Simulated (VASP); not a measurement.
# AgF: screened Coulomb integrals of an active space by constrained RPA

AgF, molecule in box, 2 atoms in the cell. PBE, constrained RPA for the effective Coulomb interaction; PAW potentials F_GW, Ag_GW (PBE set).

Bond length: 1.788 Å, 0.90 times the bond of the free molecule (measured, or relaxed with PBE0-D4); Target states: HOMO and LUMO; Empty bands asked for: 120; Cutoff of the response function (eV): 90.

## Input

INCAR.step1:
```
ENCUT = 420
PREC = Accurate
ISMEAR = -1
SIGMA = 0.02
LASPH = T
EDIFF = 1E-7
GGA = PE
ALGO = Normal
NELM = 150
LWAVE = T
LCHARG = F
```

INCAR.step2, as INCAR.step1 but for:
```
- ALGO = Normal
- NELM = 150
+ ALGO = Exact
+ NELM = 1
+ NBANDS = 129
+ LOPTICS = T
```

INCAR.step3:
```
ENCUT = 420
PREC = Accurate
ISMEAR = -1
SIGMA = 0.02
LASPH = T
GGA = PE
ALGO = CRPA
NBANDS = 132
ENCUTGW = 90
PRECFOCK = Fast
LOCALIZED_BASIS = BLOCH
LWAVE = F
LCHARG = F
NCRPA_BANDS = 9 10
NTARGET_STATES = 9 10
```

KPOINTS:
```
k-points
0
Gamma
  1 1 1
```

POSCAR:
```
AgF
1.0
    7.0200000000      0.0000000000      0.0000000000
    0.0000000000      6.0500000000      0.0000000000
    0.0000000000      0.0000000000      6.2600000000
F Ag
1 1
Direct
    0.6083653900      0.4547471100      0.5608937700
    0.3916346100      0.5452528900      0.4391062300
```

Commands (each step's output is kept before the next begins):
```
cat potpaw_PBE.64/F_GW/POTCAR potpaw_PBE.64/Ag_GW/POTCAR > POTCAR
cp INCAR.step1 INCAR
mpirun -np 4 vasp_std > vasp.out
cp INCAR.step2 INCAR
mpirun -np 4 vasp_std > vasp.out
cp INCAR.step3 INCAR
mpirun -np 4 vasp_std > vasp.out
```

## Result

- Screened Coulomb integral, mean over all pairs of target states (eV): 7.74
- Bare Coulomb integral, mean over all pairs (eV): 9.86
- Screened exchange between different states, mean (eV): 0.49
- Bare exchange between different states, mean (eV): 0.86

Target levels:

| Band | Energy (eV) | Occupation |
|---|---|---|
| 9 | -5.39 | 1.00 |
| 10 | -2.89 | 0.00 |

Screened density-density integrals (eV):

| Band | 9 | 10 |
|---|---|---|
| 9 | 9.28 | 7.24 |
| 10 | 7.24 | 7.19 |

Screened exchange integrals (eV):

| Band | 9 | 10 |
|---|---|---|
| 9 | 9.28 | 0.49 |
| 10 | 0.49 | 7.19 |

Bare density-density integrals (eV):

| Band | 9 | 10 |
|---|---|---|
| 9 | 12.71 | 8.99 |
| 10 | 8.99 | 8.74 |

Limits: the cutoff lies under the usual one of these potentials, so the numbers hold a basis-set error; the molecule sits in a small periodic box, whose images bear on all the integrals, and no larger one was tried.

VASP 6.6.1 took 130 s on 4 cores (Intel Xeon Platinum 8488C (Sapphire Rapids)), a shared host.
